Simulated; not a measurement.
**Energy ranking of LiGe₄N₃ structures**

The calculation used an electronic-structure code, DFT PBE, scalar-relativistic, plane waves, PAW. Settings: cutoff 420 eV, Γ-centred meshes spaced at most about 0.3 Å⁻¹, and about 0.25 Å⁻¹ or finer for metals (2π included), Gaussian smearing. No spin polarisation.

The zero of energy is the elements' standard structures at the same level (N₂ as a molecule); no fitted shifts are applied.

These are static total energies at zero pressure. The comparison covers the computed candidates alone. Weakly bound directions are ill-defined at this level, which has no dispersion term (R-3m, P-3m1), and this can change margins and order among such cells. The zero gap of Pm, R-3m, P-3m1 may come from the functional, which often closes small gaps.

Invented guesses were relaxed alike, and ends that match in structure were merged. ΔE counts from the first row. Coordination counts N atoms around Ge and Li (those within 1.25 times the shortest such distance or 1.15 times the sum of covalent radii; a slash parts the counts of unlike sites). The ends were matched against large subsets of the Crystallography Open Database and the Materials Project, so a missing match doesn't prove that a structure is unreported.

```tsv
#	reached from	type and space group	atoms	Å³/atom	coordination	ΔE (meV/atom)	gap on mesh (eV)	in databases
1	Al3GaN4 type (Pm)	Pm (No. 6)	8	14.7	Li 1, Ge 2/3/4	0	0.00	no match
2	RbCd4As3 type (R-3m)	R-3m (No. 166)	8	13.0	Li 6, Ge 3	63	0.00	no match
3	a cell proposed by chemical analogy	P-3m1 (No. 164)	8	13.3	Li 6, Ge 3	74	0.00	no match
```

The lowest: Space group Pm (No. 6), monoclinic, a = 5.093 Å, b = 3.089 Å, c = 7.666 Å, β = 103.2°. Li has 1 N at 2.22 Å; Ge on its first site is surrounded by 2 N at 2.05 Å; Ge on its second site is surrounded by 4 N at 1.87–1.92 Å; around Ge on its third site lie 2 N at 2.01–2.10 Å; N on its first site is surrounded by 1 Ge at 1.92 Å and 3 Ge at 2.09–2.10 Å; 3 more sites not described. Its energy over the elements is +0.11 eV/atom. The separate elements lie lower, so it is unstable against them. An observed structure of this formula, if there is one, may be missing.

```
Li Ge N
1.0
     5.09316    0.00000    0.00000
     0.00000    3.08905    0.00000
    -1.74479    0.00000    7.46461
Li Ge N
1 4 3
Direct
  0.38138 0.00000 0.55222
  0.99276 0.00000 0.75375
  0.18491 0.50000 0.15945
  0.56771 0.50000 0.86934
  0.72270 0.00000 0.31469
  0.55484 0.50000 0.14155
  0.97316 0.50000 0.92625
  0.10613 0.00000 0.28275
```

The second: Space group R-3m (No. 166), trigonal, a = 3.057 Å, c = 38.564 Å. Li is surrounded by 6 N at 2.30 Å; Ge on its first site is surrounded by 3 N at 2.00 Å; Ge on its second site has 3 N at 2.23 Å; N on a site of symmetry 3m is surrounded by 3 Ge at 2.00 Å and 3 Li at 2.30 Å; 1 more site not described. Counting N atoms around Ge and Li, the first has Li 1, Ge 2/3/4 and the second has Li 6, Ge 3. Cells relaxed within their symmetry can be saddle points. Some structure types and database cells were kept out of the candidates from the start, so a known form may be missing.
